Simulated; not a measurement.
Hf₂Bi₃O₂: competing structures

Theory: DFT PBE, scalar-relativistic, plane waves, PAW. Settings: cutoff 420 eV, Γ-centred meshes spaced at most about 0.3 Å⁻¹, and about 0.25 Å⁻¹ or finer for metals (2π included), Gaussian smearing. No spin polarisation.

Energies over the elements count from the elements' standard structures at the same level (O₂ as a molecule), with no fitted energy shifts.

These are static total energies at zero pressure. Only the structures computed here compete, so a lower one can exist. These runs have no spin–orbit coupling, which can matter for Bi and Hf. In Cmmm at 21.7 Å³/atom, Cmmm at 29.8 Å³/atom, P-6m2, P4mm an odd number of electrons in the primitive cell allows no gap without spin; a larger cell or a magnetic state could open one. A magnetic state wasn't ruled out in cells without spin, among them Cmmm at 21.7 Å³/atom, Cmmm at 29.8 Å³/atom, P-6m2, P4mm.

Invented guesses were relaxed alike, and ends that match in structure were merged. ΔE counts from the first row. Coordination counts Bi or Hf atoms around O (for each partner element, those within 1.25 times its shortest distance or 1.15 times the sum of covalent radii, where it is the nearest in units of that sum or under 1.3).

```
#           reached from  type and space group  atoms  Å³/atom  coordination  ΔE (meV/atom)  gap on mesh (eV)
1  Tb2Mg3Ni2 type (Cmmm)         Cmmm (No. 65)      7     21.7           O 4              0              0.00
2            random cell         Cmmm (No. 65)      7     29.8           O 2             55              0.00
3            random cell       P-6m2 (No. 187)      7     29.8           O 2            113              0.00
4            random cell         P4mm (No. 99)      7     22.8           O 2            166              0.00
```

The lowest: Space group Cmmm (No. 65), orthorhombic, a = 3.083 Å, b = 31.763 Å, c = 3.099 Å. Hf has 4 O at 2.27 Å, 4 Hf at 3.08–3.10 Å and 4 Bi at 3.35 Å; Bi on a site of symmetry m2m is surrounded by 4 Bi at 3.08–3.10 Å, 1 O at 3.16 Å and 4 Hf at 3.35 Å; Bi on a site of symmetry mmm has 4 Bi at 3.08–3.10 Å; around O lie 4 Hf at 2.27 Å, 6 O at 3.08–3.11 Å and 1 Bi at 3.16 Å. Its energy over the elements is −1.03 eV/atom. A negative formation energy is needed for stability but isn't enough: competing phases decide. An observed structure of this formula, if there is one, may be missing.

```
Hf Bi O
1.0
     1.54158  -15.88158    0.00000
     1.54158   15.88158    0.00000
     0.00000    0.00000    3.09933
Hf Bi O
2 3 2
Direct
  0.81205 0.18795 0.00000
  0.18795 0.81205 0.00000
  0.39202 0.60798 0.50000
  0.60798 0.39202 0.50000
  0.00000 0.00000 0.00000
  0.29260 0.70740 0.50000
  0.70740 0.29260 0.50000
```

The second: Space group Cmmm (No. 65), orthorhombic, a = 6.850 Å, b = 10.060 Å, c = 6.064 Å. Around Hf lie 2 O at 1.97 Å, 4 Bi at 3.03–3.04 Å and 2 Hf at 3.42 Å; around Bi on a site of symmetry 2/m lie 2 Hf at 3.03 Å, 2 Bi at 3.42 Å and 4 O at 3.62 Å; Bi on a site of symmetry mmm has 4 Hf at 3.04 Å and 2 O at 3.49 Å; around O lie 2 Hf at 1.97 Å, 1 O at 3.08 Å and 7 Bi at 3.49–3.75 Å. Counting Bi or Hf atoms around O, the first has O 4 and the second has O 2. Cells relaxed within their symmetry can be saddle points. Some types were kept out of the candidates beforehand, so the set may lack a known form.
